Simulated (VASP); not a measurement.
A run of VASP 6.6.1:

File INCAR:

```
PREC     = Accurate       # precision mode
ENCUT    = 520            # plane-wave cutoff, eV
EDIFF    = 1E-6           # SCF threshold, eV
ISMEAR   = -1             # smearing method
SIGMA    = 0.05           # smearing width, eV
LREAL    = Auto         
LASPH    = True           # aspherical terms in the spheres
NELM     = 100            # most SCF steps
ALGO     = Fast           # electronic algorithm
ISIF     = 2              # what is computed and relaxed
LWAVE    = False          # write WAVECAR
LCHARG   = False          # write CHGCAR
GGA      = PE             # functional
NBANDS   = 48             # bands
```

The input KPOINTS:

```
regular mesh
0
Gamma
  3 2 1
```

POSCAR

```
Al9N
1.0
    5.7275650000      0.0000000000      0.0000000000
    4.2956740000      7.4403250000      0.0000000000
    0.0000000000      0.0000000000     17.6765370000
Al N
18 2
Direct
    0.1666684695      0.1111107378      0.0565721668
    0.6666715249      0.1111107378      0.0565721668
    0.1666708227      0.4444429511      0.0565721668
    0.6666738781      0.4444429511      0.0565721668
    0.1666731759      0.7777751644      0.0565721668
    0.6666762313      0.7777751644      0.0565721668
   -0.1716214477      0.2020341853      0.1922944522
    0.3208504216      0.2349359739      0.1886964624
   -0.1647937265      0.5400704942      0.1875254186
    0.3377862900      0.5539542964      0.1922661662
   -0.2100228725      0.8930658271      0.1934485244
    0.3225348800      0.8913992332      0.1959433570
    0.0355641044     -0.0083329693      0.3286503459
    0.5057856210      0.0251601913      0.3309245470
    0.0244611649      0.3209268412      0.3253917891
    0.5675636117      0.3122309845      0.3325255394
    0.0183382678      0.6645677440      0.3226706679
    0.5110628851      0.6740162560      0.3202380647
    0.3108706394      0.3118412166      0.5603246835
    0.3691530347      0.1688098302      0.5534455080
```

Potentials or basis: VASP PAW PBE potentials, release 64 (Al, N).

Command:

```sh
$ cat potpaw_PBE.64/Al/POTCAR potpaw_PBE.64/N/POTCAR > POTCAR
$ mpirun -np 1 vasp_std > vasp.out
```

Hardware: 1 thread of AMD EPYC 7R43 64-Core Processor (Zen 3) (shared host).

How long does it take, and how much memory?

Run time: 6.4 min on 1 thread of AMD EPYC 7R43 64-Core Processor (Zen 3) (shared host), peak memory 0.79 GiB. Counts: scf iterations 22, k points 4.
